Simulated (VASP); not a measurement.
The system is NiCl2.

```
Ni Cl
1.0
     0.00000    2.99595    2.99595
     2.99595    0.00000    2.99595
     2.99595    2.99595    0.00000
Ni Cl
1 2
Direct
  0.00000 0.00000 0.00000
  0.25000 0.25000 0.25000
  0.75000 0.75000 0.75000
```

The cell comes from a database or a generator and needn't be the stable form of this composition.

Base run:

```yaml
Program: VASP 6.6.1
Functional: PBE
Potentials_or_basis: VASP PAW PBE potentials, release 64 (Ni, Cl)
Cutoff: 520 eV
k_mesh: 6 × 6 × 6
Occupations: gaussian, width 0.05 eV
Spin: collinear spin, random start
Starting_moments: "[1.15, 0.0, 0.0] μB"
Hubbard_terms: Ni d U = 2 eV
```

Its results: band gap on the k mesh none (metal or under the smearing width); pressure 3.9 GPa.

Q: The run is repeated on the same cell with these changes: spin from collinear spin, random start to no spin polarisation; further incar settings from ALGO = Fast; EDIFF = 1e-06; NBANDS = 23 to ALGO = Normal; EDIFF = 1e-06. What comes out?

A: Band gap on the k mesh none (metal or under the smearing width); pressure 2.0 GPa.

Caveats: a cell with one magnetic atom can't hold antiferromagnetic order, which such compounds often take (some runs); U without spin polarisation on a metal has little footing (some runs).

Not every run made on this cell is shown here.

Timing: of two timed runs behind this (PBE+U single point; inputs of 3 atoms), the shorter took 9.4 s of wall time and the longer 23 s, on one MPI rank of Intel Xeon 6975P-C (Granite Rapids). Launch command: `mpirun -np 1 vasp_std > vasp.out`. The hosts were shared with other jobs, which can slow a run.
